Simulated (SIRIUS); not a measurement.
Set up this calculation in SIRIUS 7.10.0, as the native input.

```
Task                                        : single point
Functional                                  : PBE
Potentials or basis                         : PseudoDojo 0.4.1 PBE standard (scalar relativistic)
Cutoff                                      : 1102 eV
Density cutoff                              : 4408 eV
k mesh                                      : 8 × 8 × 6
Occupations                                 : fermi-dirac, width 0.05 eV
Spin                                        : no spin polarisation
Libxc names                                 : ["XC_GGA_X_PBE", "XC_GGA_C_PBE"]
Energy tol                                  : 1e-08 Ha
Density tol                                 : 1e-06
Mixer                                       : anderson
Mixing beta                                 : 0.7
Max scf                                     : 100
Radial cutoff for the potentials' integrals : 6.5 bohr
```

SiTe:

```
Si Te
1.0
     3.71434    0.00000    0.00000
    -1.85717    3.21671    0.00000
     0.00000    0.00000    4.97637
Si Te
1 1
Direct
  0.99202 0.99230 0.50271
  0.00033 0.98794 0.00241
```

The cell was built by a generator and needn't be a form met in nature.

The cell isn't the ideal one: atoms moved at random, drawn with an rms of 0.05 Å.

These files were run (other wordings do the same):

sirius.json

```json
{
  "control": {
    "processing_unit": "cpu",
    "verbosity": 2,
    "num_bands_to_print": 17,
    "print_forces": true,
    "print_stress": true
  },
  "parameters": {
    "electronic_structure_method": "pseudopotential",
    "xc_functionals": ["XC_GGA_X_PBE", "XC_GGA_C_PBE"],
    "gk_cutoff": 9.0,
    "pw_cutoff": 18.0,
    "ngridk": [8, 8, 6],
    "shiftk": [0, 0, 0],
    "smearing": "fermi_dirac",
    "smearing_width": 0.0018374661,
    "num_bands": 17,
    "num_mag_dims": 0,
    "num_dft_iter": 100,
    "energy_tol": 1e-08,
    "density_tol": 1e-06
  },
  "iterative_solver": {
    "type": "davidson",
    "min_tolerance": 1e-09,
    "tolerance_scale": [0.1, 0.25]
  },
  "mixer": {
    "type": "anderson",
    "beta": 0.7,
    "max_history": 8
  },
  "settings": {
    "tol_ne": 1e-10,
    "pseudo_grid_cutoff": 6.5
  },
  "unit_cell": {
    "lattice_vectors": [
      [7.019077548071, 0.0, 0.0],
      [-3.509538774035, 6.078699467256, 0.0],
      [0.0, 0.0, 9.403981232503]
    ],
    "atom_coordinate_units": "lattice",
    "atom_types": ["Si", "Te"],
    "atom_files": {
      "Te": "Te.json",
      "Si": "Si.json"
    },
    "atoms": {
      "Si": [
        [-0.007981, -0.0077, 0.502713]
      ],
      "Te": [
        [0.000331, -0.012058, 0.002414]
      ]
    }
  }
}
```

Potentials or basis: PseudoDojo 0.4.1 PBE standard (scalar relativistic).

The run is started by

```sh
$ upf_to_json Te.upf
$ upf_to_json Si.upf
$ OMP_NUM_THREADS=1 sirius.scf --input=sirius.json --output=out.json --task=0
```

It gave:

| Item | Value |
| --- | --- |
| Pressure | 1.1 GPa |
| Largest force | 0.065 eV/Å |
| Band gap on the k mesh | none (metal or under the smearing width) |

It took 4.9 min on 1 thread of Arm Neoverse V2, with other jobs on the host, peak memory 1.8 GiB.
